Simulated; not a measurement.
The calculation used an electronic-structure code, DFT PBE, scalar-relativistic, plane waves, PAW. Cutoff 420 eV, Γ-centred meshes of about 0.25 Å⁻¹ or finer for metals and 0.3 Å⁻¹ for insulators (2π included), Gaussian smearing. No spin polarisation.

These are static total energies at zero pressure.

Two relaxed structures of HfSnGeAu₃:

A.

```yaml
crystal:
  lattice:
    - [5.57197, 0.00000, 0.00000]
    - [-2.78599, 4.82547, 0.00000]
    - [0.00000, 0.00000, 4.77976]
  atoms:
    - { symbol: Hf, position: [0.00000, 0.00000, 0.00000] }
    - { symbol: Sn, position: [0.66667, 0.33333, 0.00000] }
    - { symbol: Ge, position: [0.33333, 0.66667, 0.00000] }
    - { symbol: Au, position: [0.66758, 0.83379, 0.50000] }
    - { symbol: Au, position: [0.16621, 0.83379, 0.50000] }
    - { symbol: Au, position: [0.16621, 0.33242, 0.50000] }
```

B.

```yaml
crystal:
  lattice:
    - [2.92364, 1.68796, 4.04512]
    - [-2.92364, 1.68796, 4.04512]
    - [0.00000, -3.37593, 4.04512]
  atoms:
    - { symbol: Hf, position: [0.60995, 0.60995, 0.60995] }
    - { symbol: Sn, position: [0.35973, 0.35973, 0.35973] }
    - { symbol: Ge, position: [0.98804, 0.98804, 0.98804] }
    - { symbol: Au, position: [0.98242, 0.49111, 0.98242] }
    - { symbol: Au, position: [0.98242, 0.98242, 0.49111] }
    - { symbol: Au, position: [0.49111, 0.98242, 0.98242] }
```

Problem. Which would you expect to be lower, and how large is the difference?

Solution. A is lower, by 25 meV/atom. A has space group P-6m2 (No. 187), 21.4 Å³/atom and no gap on its mesh; B has space group R3m (No. 160), 20.0 Å³/atom and no gap. Counting Au, Hf or Sn atoms around Ge (for each partner element, those within 1.25 times its shortest distance or 1.15 times the sum of covalent radii, where it is the nearest in units of that sum or under 1.3), A has Ge 12 and B has Ge 9. The lower one is the more open, so pressure narrows the difference. In A, Hf is surrounded by 6 Au at 2.88 Å, 3 Ge at 3.22 Å and 3 Sn at 3.22 Å; Sn is surrounded by 3 Ge at 3.22 Å, 3 Hf at 3.22 Å and 12 Au at 3.67 Å; Ge is surrounded by 6 Au at 2.88 Å, 3 Hf at 3.22 Å and 3 Sn at 3.22 Å; Au has 4 Au at 2.78–2.79 Å, 2 Hf at 2.88 Å, 2 Ge at 2.88 Å and 4 Sn at 3.67 Å. In B, around Hf lie 3 Au at 3.03 Å, 1 Sn at 3.04 Å, 6 Au at 3.29 Å, 3 Ge at 3.42 Å and 3 Sn at 3.52 Å; around Sn lie 1 Hf at 3.04 Å, 3 Au at 3.05 Å, 6 Au at 3.30 Å, 3 Ge at 3.41 Å and 3 Hf at 3.52 Å; around Ge lie 6 Au at 2.63–2.64 Å, 3 Sn at 3.41 Å and 3 Hf at 3.42 Å; Au is surrounded by 2 Ge at 2.63–2.64 Å, 4 Au at 2.87–2.97 Å, 1 Hf at 3.03 Å, 1 Sn at 3.05 Å, 2 Hf at 3.29 Å and 2 Sn at 3.30 Å. Both come from trial cells of a structure search.

The k mesh leaves some 4 meV/atom of noise in the energy of each metallic cell. These runs have no spin–orbit coupling, which can matter for Au and Hf. Cells relaxed within their symmetry can be saddle points.

Of two of the runs behind this (PBE cell relaxation; inputs of 6 atoms), the shorter took 3.1 min of wall time and the longer 4.2 min, on one thread of Arm Neoverse V1. Launch command: `dft run input.yaml --threads 1 --pin off --max-ram 2560MiB --backend cpu --events-out ev --progress --plain --runs-dir out`. The hosts were shared with other jobs. The program was a development build.
